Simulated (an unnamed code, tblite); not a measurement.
## A script for PbSe₂ (GFN1-xTB)

These are simulated results from tblite 0.8.0, not measurements. The cell was built from a prototype and was relaxed with r2SCAN in plane waves (unnamed code). It may be hypothetical. It is a single sheet, repeated along a and b, with vacuum along c. All runs are without spin polarisation.

In-plane lattice: a = 3.879 Å, b = 3.879 Å, γ = 120.0°; thickness between the outer nuclei 3.58 Å. Around Pb lie 6 Se at 2.87 Å; around Se lie 3 Pb at 2.87 Å.

tblite solves periodic systems at the zone centre alone, so the script builds a cluster of 3×3×1 conventional cells (27 atoms), which folds in a coarse mesh of k points.

The script, run.py:

```python
import json
from ase import Atoms
from ase.build import make_supercell
from ase.units import Bohr, GPa, Hartree
from tblite.interface import Calculator

atoms = Atoms(['Pb', 'Se', 'Se'],
              cell=[[3.879017, 0.0, -0.0], [-1.939508, 3.359327, 0.0], [-0.0, 0.0, 30.806035]],
              scaled_positions=[[0.333333, 0.666667, 0.292151], [0.666667, 0.333333, 0.350288], [0.666667, 0.333333, 0.234013]],
              pbc=True)
cluster = make_supercell(atoms, [[3, 0, 0], [0, 3, 0], [0, 0, 1]])
calc = Calculator('GFN1-xTB', cluster.numbers, cluster.positions / Bohr, lattice=cluster.cell[:] / Bohr, periodic=cluster.pbc)
calc.set('temperature', 0.02 / Hartree)
calc.set('max-iter', 150)
res = calc.singlepoint()
levels = res.get('orbital-energies') * Hartree
nv = round(res.get('orbital-occupations').sum() / 2)
cells = len(cluster) // len(atoms)
out = {'energy_per_cell': res.get('energy') * Hartree / cells, 'homo': levels[nv - 1], 'lumo': levels[nv],
       'stress': (-res.get('virial') * Hartree / cluster.get_volume() / GPa).tolist(), 'charges': res.get('charges')[:len(atoms)].tolist(), 'electrons': 2 * nv / cells}
json.dump(out, open('results.json', 'w'))
for key, value in out.items():
    print(key, value)
```

Command: `python run.py`.

Output:

```
------------------------------------------------------------
  cycle        total energy    energy error   density error
------------------------------------------------------------
      1     -73.28689678598  -7.3170189E+01   5.1883520E-01
      2     -75.16902796171  -1.8821312E+00   2.1624592E-01
      3     -75.56486188606  -3.9583392E-01   6.7408155E-02
      4     -75.56669053790  -1.8286518E-03   5.1467781E-02
      5     -75.56745429190  -7.6375400E-04   1.3365021E-02
      6     -75.57052574784  -3.0714559E-03   6.4300878E-03
      7     -75.57058275215  -5.7004311E-05   2.7462166E-03
      8     -75.57059271865  -9.9665049E-06   1.2114180E-04
      9     -75.57059273740  -1.8744757E-08   3.4486535E-05
     10     -75.57059274103  -3.6333745E-09   1.7469705E-05
------------------------------------------------------------

energy_per_cell -228.48673012959918
homo -9.314333590891621
lumo -8.73980325680707
stress [[-0.42266762396642377, 5.424306006271398e-07, -2.880123228155127e-10], [5.424306006277613e-07, -0.4226640420515623, 1.7832072453652782e-10], [-2.88012302172203e-10, 1.7832070486976237e-10, -1.3662598534604573]]
charges [0.41546370175978087, -0.20772418937652215, -0.20773670021417343]
electrons 16.0
```

The cycle table is in hartree for the whole cluster, and the lines after it are in eV (the energy for one cell). The printed stress is in GPa and positive in compression, and the pressure is its mean diagonal, here averaged over the vacuum too.

GFN1-xTB gives a gap of 0.57 eV. On the same cell, plane-wave PBE (unnamed code, 12×12×1 k points and the special points) gives no gap (an overlap of 0.42 eV at the points read) and r2SCAN no gap (an overlap of 0.34 eV at the points read); on shared hosts these took about 25 and 68 core-seconds on the 3-atom cell. Spin-orbit coupling, left out in all these runs, can cut or reorder the gap by tenths of an eV, up to about 1 eV with Pb or Bi. It shows a gap where PBE has none, though the cluster may miss the k points where PBE's bands overlap. xTB was fitted to molecules, so gaps, charges and pressures of solids can be far off, and the gap also depends on the size of the cluster.

xTB was fitted mostly to molecules, and a small cluster samples few k points, so gaps, pressures and kinks along a curve can be far from a solid's.

Spin-orbit coupling is left out; in compounds of Pb, Bi, Tl or Hg it can lower a gap by up to about 1 eV, split its edges or invert the bands.
